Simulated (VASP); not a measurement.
# CdS: self-consistent run

CdS, sheet, 2 atoms in the cell. LDA; PAW potentials Cd, S (LDA set).

What the run is for: levels.

## Input

INCAR:
```
ALGO = Normal ; DIPOL = 0.5 0.5 0.500
EDIFF = 1E-8 ; EFERMI = MIDGAP
ENCUT = 620 ; GGA = CA
GGA_COMPAT = F ; IDIPOL = 3
ISIF = 0 ; ISMEAR = 0
LASPH = T ; LCHARG = F
LDIPOL = T ; LREAL = F
LWAVE = F ; NBANDS = 29
NELM = 120 ; PREC = Accurate
SIGMA = 0.03
```

KPOINTS:
```
Automatic mesh
0
Gamma
  12 12 1
  0 0 0
```

POSCAR:
```
CdS
1.0
    4.2611695877      0.0000000000      0.0000000000
   -2.1305847939     -3.6902811128      0.0000000000
    0.0000000000      0.0000000000    -16.0486612573
Cd S
1 1
Direct
    0.0000000000      0.0000000000      0.5015160535
    0.3333333333      0.6666666667      0.4984839465
```

Commands:
```
cat potpaw_LDA.64/Cd/POTCAR potpaw_LDA.64/S/POTCAR > POTCAR
mpirun -np 1 vasp_std > vasp.out
```

## Result

- Gap on the mesh (eV): 1.435
- Fermi level (eV): -4.047

Levels at the zone centre (eV from the valence top there):

| 1 | 2 | 3 |
|---|---|---|
| 0.000 | 0.000 | 1.435 |

The largest force is 0.034 eV/A.

Limits: The sheet's bonds weren't relaxed.

VASP 6.6.1 took 183 s on 1 core (Intel Xeon 6975P-C (Granite Rapids)), a shared host.
